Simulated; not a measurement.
**YbIn4Co, a cell with a point defect**

```yaml
crystal:
  lattice:
    - [4.65993, -0.09809, -0.11280]
    - [-0.09809, 4.59449, -0.02103]
    - [-0.18391, -0.03429, 7.58208]
  atoms:
    - { symbol: Yb, position: [0.99381, 0.00283, 0.00449] }
    - { symbol: In, position: [0.54011, 0.49623, 0.01217] }
    - { symbol: In, position: [0.50919, 0.00967, 0.31770] }
    - { symbol: In, position: [0.50571, 0.96730, 0.70213] }
    - { symbol: In, position: [0.98041, 0.47137, 0.67853] }
    - { symbol: Co, position: [0.99436, 0.99760, 0.50924] }
```

The numbers come from plane-wave PAW DFT: a composed functional ({exchange: b88, correlation: lda}), no spin polarisation, 420 eV, 4×4×3 (shifted by 0, 0, 0.5 steps) k points, gaussian occupations (width 0.2485 eV). Nothing was relaxed.

Task: What does the stress say?

Result: The pressure is 3.0 GPa (compression positive), so with the atoms held at these fractions the cell would first expand; the forces are large, so a full relaxation may end otherwise. The principal stresses 1.0, 3.2, 4.7 GPa differ, so its shape would change too.

Task: Metal or insulator?

Result: It is a metal, with about 5.7 states/eV a cell as the mean within 0.25 eV of the Fermi level, mostly In p (35 %), Co d (34 %) and Yb d (14 %).

Task: Which atom feels the largest force, and which way?

Result: The largest is on Yb1: 0.81 eV/Å, components (0.68, -0.06, 0.43). It makes 119° with the line to a nearest neighbour, In2 at 3.08 Å.

Task: What do density and ELF say about some of the short contacts?

Result: In–Co at 2.52 Å: least valence density 0.38 e/Å³ and ELF 0.31 there. In–In at 2.92 Å: least valence density 0.23 e/Å³ and ELF 0.32 there. Yb–In at 3.08 Å: least valence density 0.17 e/Å³ and ELF 0.17 there. Both are smooth PAW fields, read partly inside the augmentation spheres.

Task: Which element gives electrons and which takes them?

Result: Bader charges in e: Yb +1.19, In -0.53 to -0.04, Co -0.39. In the mean Yb gives up most and Co takes most.

Origin: a cell with a point defect, so it need not be a known compound. Caveats: no spin polarisation, so a magnetic state may lie lower; the k mesh is coarse if the cell is a metal; wide smearing; forces of this functional can be a tenth off on these datasets; f levels without a U or exact exchange are poorly placed.

Run time: the run behind this (6 atoms in its input) took 97 s of wall time on one thread (processor not recorded). The program was a development build.
